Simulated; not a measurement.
Method: DFT PBE, scalar-relativistic, plane waves, PAW. All cells share a 420 eV cutoff and Γ-centred k meshes spaced at most about 0.3 Å⁻¹ (about 0.25 or finer for metals, 2π included). Spin is collinear in cells that carry moments; the others ran without spin or lost their moments.

These are static total energies at zero pressure.

Compare these two cells of ReGe2S4, each relaxed at this level.

A. (no moments)

```
Re Ge S
1.0
     3.84321   -5.20131    0.00000
     3.84321    5.20131    0.00000
     0.00000    0.00000    3.58720
Re Ge S
1 2 4
Direct
  0.00000 0.00000 0.00000
  0.50000 0.00000 0.50000
  0.00000 0.50000 0.50000
  0.23145 0.76855 0.00000
  0.76855 0.23145 0.00000
  0.21209 0.21209 0.50000
  0.78791 0.78791 0.50000
```

B. (parallel moments up to 1.1 μB)

```
Ge Re S
1.0
     3.84364   -5.19365    0.00000
     3.84364    5.19365    0.00000
     0.00000    0.00000    3.62085
Ge Re S
2 1 4
Direct
  0.50000 0.00000 0.50000
  0.00000 0.50000 0.50000
  0.00000 0.00000 0.00000
  0.23272 0.76728 0.00000
  0.76728 0.23272 0.00000
  0.21308 0.21308 0.50000
  0.78692 0.78692 0.50000
```

Problem. Which magnetic state is lower, and by how much?

Solution. B is lower, by 14 meV/atom. The two are one arrangement of atoms in two magnetic states, so this is the energy between those states, with the strain that each brings. A has space group Cmmm (No. 65), 20.5 Å³/atom and no gap on its mesh; B has space group Cmmm (No. 65), 20.7 Å³/atom and no gap. In A, around Re lie 6 S at 2.41–2.42 Å; Ge has 6 S at 2.62–2.64 Å; S on a site of symmetry m2m is surrounded by 1 Re at 2.41 Å and 4 Ge at 2.64 Å; 1 more site not described. In B, Ge is surrounded by 6 S at 2.61–2.65 Å; Re is surrounded by 6 S at 2.42–2.44 Å; S on a site of symmetry m2m is surrounded by 1 Re at 2.42 Å and 4 Ge at 2.65 Å; 1 more site not described. Both come from invented guesses. The lowest form computed is the arrangement of A with parallel moments up to 0.9 μB (Amm2), 23 meV/atom below it.

The k mesh leaves some 4 meV/atom of noise in the energy of each metallic cell. Spin–orbit coupling, which can matter for Re, is left out. In Cmmm at 20.5 Å³/atom an odd number of electrons in the primitive cell allows no gap without spin; a larger cell or a magnetic state could open one. The magnetic state reached may not be the lowest.
